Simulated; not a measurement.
Computed with an electronic-structure code, DFT PBE, scalar-relativistic, plane waves, PAW. Several structures of In₃Te₅ from a search were relaxed, and the powder pattern of one of them was computed from 10° to 70° in 2θ (λ = 1.5406 Å).

Cu Kα1 powder pattern (kinematic, no thermal factors).
| 2θ (°) | relative intensity |
| --- | --- |
| 14.19 | 5 |
| 20.11 | 8 |
| 24.79 | 26 |
| 25.75 | 89 |
| 28.59 | 67 |
| 28.68 | 43 |
| 32.05 | 9 |
| 32.13 | 21 |
| 38.20 | 6 |
| 38.85 | 3 |
| 40.88 | 8 |
| 40.94 | 100 |
| 43.48 | 9 |
| 44.13 | 34 |
| 44.24 | 20 |
| 45.96 | 22 |
| 50.85 | 14 |
| 52.87 | 1 |
| 53.43 | 2 |
| 53.53 | 1 |
| 55.23 | 1 |
| 57.67 | 4 |
| 57.76 | 15 |
| 59.19 | 4 |
| 59.24 | 7 |
| 59.38 | 17 |
| 61.20 | 5 |
| 61.39 | 3 |
| 63.18 | 12 |
| 65.61 | 3 |
| 67.08 | 37 |
| 67.21 | 4 |
| 68.96 | 4 |
| 69.09 | 5 |
| 69.39 | 3 |
| 69.48 | 2 |
| 69.66 | 5 |

Task: Which structure gives it?
A.

Space group P-42m (No. 111). a = 6.602 Å, b = 6.602 Å, c = 6.158 Å, α = 90.00°, β = 90.00°, γ = 90.00°
| atom | site | symmetry | x | y | z |
| --- | --- | --- | --- | --- | --- |
| In | 1a | -42m | 0.0000 | 0.0000 | 0.0000 |
| In | 2f | 222. | 0.5000 | 0.0000 | 0.5000 |
| Te | 4n | ..m | 0.3103 | 0.3103 | 0.8374 |
| Te | 1c | -42m | 0.0000 | 0.0000 | 0.5000 |

B.

Space group I4/m (No. 87). a = 8.823 Å, b = 8.823 Å, c = 7.176 Å, α = 90.00°, β = 90.00°, γ = 90.00°
| atom | site | symmetry | x | y | z |
| --- | --- | --- | --- | --- | --- |
| In | 4d | -4.. | 0.0000 | 0.5000 | 0.7500 |
| In | 2b | 4/m.. | 0.0000 | 0.0000 | 0.5000 |
| Te | 8h | m.. | 0.8211 | 0.6826 | 0.0000 |
| Te | 2a | 4/m.. | 0.0000 | 0.0000 | 0.0000 |

C.

Space group P-3m1 (No. 164). a = 4.322 Å, b = 4.322 Å, c = 15.609 Å, α = 90.00°, β = 90.00°, γ = 120.00°
| atom | site | symmetry | x | y | z |
| --- | --- | --- | --- | --- | --- |
| In | 1a | -3m. | 0.0000 | 0.0000 | 0.0000 |
| In | 2d | 3m. | 0.3333 | 0.6667 | 0.3755 |
| Te | 2d | 3m. | 0.6667 | 0.3333 | 0.8926 |
| Te | 1b | -3m. | 0.0000 | 0.0000 | 0.5000 |
| Te | 2d | 3m. | 0.6667 | 0.3333 | 0.2728 |

D.

Space group P-62m (No. 189). a = 8.188 Å, b = 8.188 Å, c = 4.532 Å, α = 90.00°, β = 90.00°, γ = 120.00°
```
atom  site  symmetry       x       y       z
  In    3g       m2m  0.6005  0.0000  0.5000
  Te    3f       m2m  0.2097  0.0000  0.0000
  Te    2c      -6.. 0.3333  0.6667  0.0000
```

Result: B. Its strongest line, at 2θ = 40.94°, has d = λ/(2 sin θ) = 2.203 Å and is the (3 1 2) reflection of the conventional I4/m cell with a = 8.823 Å, c = 7.176 Å. The others have their strongest lines at 23.9° (P-42m); 29.4° (P-3m1); 29.4° (P-62m). In energy it is the lowest of those shown, level with the next within the noise.

These are computed cells and needn't be stable.

Cost: 4 of the runs behind this (PBE cell relaxation; inputs of 8 atoms) took 3.8 to 14 min of wall time each, on one thread of Arm Neoverse V1. Launch command: `dft run input.yaml --threads 1 --pin off --max-ram 2560MiB --backend cpu --events-out ev --progress --plain --runs-dir out`. The hosts were shared, and the program was a development build.
